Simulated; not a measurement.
Computed with DFT PBE, scalar-relativistic, plane waves, PAW. Settings: cutoff 420 eV, Γ-centred meshes spaced at most about 0.3 Å⁻¹, and about 0.25 Å⁻¹ or finer for metals (2π included), Gaussian smearing. No spin polarisation.

All energies are static (0 K, no zero-point motion).

**Question.** Order these relaxed structures of La2AlN2 by energy, lowest first, with the energy over the lowest of them.
A.

```
La Al N
1.0
     4.06214    0.00000    0.00000
    -2.03107    3.51792    0.00000
     0.00000    0.00000    8.75679
La Al N
2 1 2
Direct
  0.66667 0.33333 0.66170
  0.33333 0.66667 0.33830
  0.00000 0.00000 0.00000
  0.66667 0.33333 0.38366
  0.33333 0.66667 0.61633
```

B.

```
La Al N
1.0
     3.75483    0.00000    0.00000
     0.00000    3.75483    0.00000
     0.00000    0.00000    8.08459
La Al N
2 1 2
Cartesian
  1.8774 1.8774 2.4533
  1.8774 1.8774 5.6313
  0.0000 0.0000 0.0000
  1.8774 0.0000 4.0423
  0.0000 1.8774 4.0423
```

C.

```
La Al N
1.0
    -2.19712    2.19712    5.98340
     2.19712   -2.19712    5.98340
     2.19712    2.19712   -5.98340
La Al N
2 1 2
Direct
  0.33096 0.33096 0.00000
  0.66904 0.66904 0.00000
  0.00000 0.00000 0.00000
  0.75000 0.25000 0.50000
  0.25000 0.75000 0.50000
```

D.

```
La Al N
1.0
     7.04335    0.00000    0.00000
     0.00000    7.04335    0.00000
     0.00000    0.00000    3.50746
La Al N
4 2 4
Direct
  0.34377 0.84377 0.50000
  0.84377 0.65623 0.50000
  0.15623 0.34377 0.50000
  0.65623 0.15623 0.50000
  0.50000 0.50000 0.00000
  0.00000 0.00000 0.00000
  0.16744 0.66744 0.00000
  0.66744 0.83256 0.00000
  0.83256 0.33256 0.00000
  0.33256 0.16744 0.00000
```

**Answer.** D (0 meV/atom), A (48 meV/atom), C (70 meV/atom), B (574 meV/atom). Forms: D P4/mbm; A P-3m1; C I4/mmm; B P4/mmm. Counting N atoms around Al and La (those within 1.25 times the shortest such distance or 1.15 times the sum of covalent radii, 1.27 where that leaves under three; a plus sign parts nearer from farther groups; the shortest distance is added where it exceeds 1.18 times the sum of covalent radii): D has La 2+4, Al 4 from 2.6 Å; A has La 4, Al 6 from 4.1 Å; C has La 4, Al 8 from 3.7 Å; B has La 4, Al 8 from 4.5 Å. All come from invented guesses. The lowest form computed isn't among them: it has space group I4/mmm (No. 139), 18.2 Å³/atom and lies 0.43 eV/atom below the best shown.

The k mesh leaves some 4 meV/atom of noise in the energy of each metallic cell. In P-3m1, I4/mmm, P4/mmm an odd number of electrons in the primitive cell allows no gap without spin; a larger cell or a magnetic state could open one. Cells relaxed within their symmetry can be saddle points. Some types were kept out of the candidates beforehand, so the set may lack a known form.
